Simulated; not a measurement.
Theory: DFT PBE, scalar-relativistic, plane waves, PAW. All cells share a 420 eV cutoff and Γ-centred k meshes spaced at most about 0.3 Å⁻¹ (about 0.25 or finer for metals, 2π included). No spin polarisation.

Temperature and zero-point effects are left out.

Question: Which of these relaxed structures of ScInS₃ is the lowest in energy?
A. Space group P6/mmm (No. 191), hexagonal, a = 5.285 Å, c = 5.999 Å. Around Sc lie 6 S at 2.64 Å and 2 In at 3.00 Å; In has 2 Sc at 3.00 Å; around S lie 4 S at 2.64 Å and 2 Sc at 2.64 Å.
B. Space group R32 (No. 155), trigonal, a = 6.573 Å, c = 10.051 Å. Sc is surrounded by 3 S at 2.42 Å; around In lie 6 S at 2.68 Å; around S lie 1 Sc at 2.42 Å and 2 In at 2.68 Å.
C. Space group Pm (No. 6), monoclinic, a = 4.703 Å, b = 5.228 Å, c = 9.988 Å, β = 100.5°. Around Sc on its first site lie 6 S at 2.47–2.73 Å; Sc on its second site is surrounded by 2 S at 2.41–2.44 Å and 4 S at 2.61–2.74 Å; around In on its first site lie 5 S at 2.51–2.75 Å; S on its first site is surrounded by 1 S at 2.11 Å, 2 Sc at 2.58–2.74 Å, 1 S at 2.89 Å and 2 In at 3.41 Å; 6 more sites not described.

Answer: C. The next of these, B, lies 259 meV/atom higher. Counting S atoms around In and Sc (those within 1.25 times the shortest such distance or 1.15 times the sum of covalent radii, 1.27 where that leaves under three; the shortest distance is added where it exceeds 1.18 times the sum of covalent radii; a slash parts the counts of unlike sites): C has Sc 6, In 5/6 from 2.9 Å; B has Sc 3, In 6; A has Sc 6, In 12 from 4.0 Å. C holds S–S pairs (shortest 2.11 Å) (bonds between like non-metal atoms; other contacts aren't counted). Origin: A and B, invented; C, invented, then shaken at random and relaxed again.

Cells relaxed within their symmetry can be saddle points. Some types were kept out of the candidates beforehand, so the set may lack a known form.
